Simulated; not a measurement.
The calculation used an electronic-structure code, DFT PBE, scalar-relativistic, plane waves, PAW. All cells share a 420 eV cutoff and Γ-centred k meshes spaced at most about 0.3 Å⁻¹ (about 0.25 or finer for metals, 2π included). No spin polarisation.

All energies are static (0 K, no zero-point motion).

Two relaxed structures of Si5Mo2:

A.

```cif
data_structure
_symmetry_space_group_name_H-M 'C2/m'
_symmetry_Int_Tables_number 12
_cell_length_a 8.4519
_cell_length_b 6.3221
_cell_length_c 4.6297
_cell_angle_alpha 90.000
_cell_angle_beta 117.875
_cell_angle_gamma 90.000
_cell_volume 218.68
loop_
_atom_site_label
_atom_site_type_symbol
_atom_site_symmetry_multiplicity
_atom_site_Wyckoff_symbol
_atom_site_fract_x
_atom_site_fract_y
_atom_site_fract_z
_atom_site_occupancy
Si1 Si 2 a 0.00000 0.00000 0.00000 1
Si2 Si 8 j 0.90450 0.31182 0.63777 1
Mo1 Mo 4 e 0.25000 0.75000 0.00000 1
```

B.

```cif
data_structure
_symmetry_space_group_name_H-M 'Amm2'
_symmetry_Int_Tables_number 38
_cell_length_a 5.2403
_cell_length_b 7.4459
_cell_length_c 5.7029
_cell_angle_alpha 90.000
_cell_angle_beta 90.000
_cell_angle_gamma 90.000
_cell_volume 222.52
loop_
_atom_site_label
_atom_site_type_symbol
_atom_site_symmetry_multiplicity
_atom_site_Wyckoff_symbol
_atom_site_fract_x
_atom_site_fract_y
_atom_site_fract_z
_atom_site_occupancy
Si1 Si 4 d 0.00000 0.20323 0.34950 1
Si2 Si 4 e 0.50000 0.75329 0.29030 1
Si3 Si 2 a 0.00000 0.00000 0.65797 1
Mo1 Mo 4 c 0.25579 0.00000 0.02978 1
```

Task: Which is lower in energy, and by how much?

Result: B is lower, by 25 meV/atom. A has space group C2/m (No. 12), 15.6 Å³/atom and no gap on its mesh; B has space group Amm2 (No. 38), 15.9 Å³/atom and no gap. Counting Si atoms around Mo (those within 1.25 times the shortest such distance or 1.15 times the sum of covalent radii, 1.27 where that leaves under three), A has Mo 8 and B has Mo 9. A holds Si–Si bonds in all directions (shortest 2.38 Å); B holds Si–Si nets (shortest 2.32 Å). Even the lower one lies +0.19 eV/atom against the reference forms of the elements (uncorrected), so neither is stable at this level. In A, Si on a site of symmetry 2/m has 4 Si at 2.47 Å and 4 Mo at 2.64 Å; around Si on a site of symmetry 1 lie 4 Si at 2.38–2.48 Å, 3 Mo at 2.59–2.64 Å and 1 Si at 2.97 Å; Mo is surrounded by 8 Si at 2.59–2.64 Å. In B, Si on a site of symmetry m has 1 Si at 2.32 Å, 1 Si at 2.46 Å, 2 Si at 2.66 Å, 4 Mo at 2.72–2.78 Å and 3 Si at 2.94–3.03 Å; around Si on a second site of symmetry m lie 4 Mo at 2.66–2.69 Å, 2 Si at 2.66 Å and 2 Si at 2.85 Å; Mo is surrounded by 9 Si at 2.51–2.78 Å and 2 Mo at 2.56–2.68 Å; 1 more site not described. Both come from invented guesses. The lowest form computed isn't among them: it has space group P1 (No. 1), 15.6 Å³/atom and lies 289 meV/atom below the best shown.

The k mesh leaves some 4 meV/atom of noise in the energy of each metallic cell. Cells relaxed within their symmetry can be saddle points. Some structure types and database cells were kept out of the candidates from the start, so a known form may be missing.
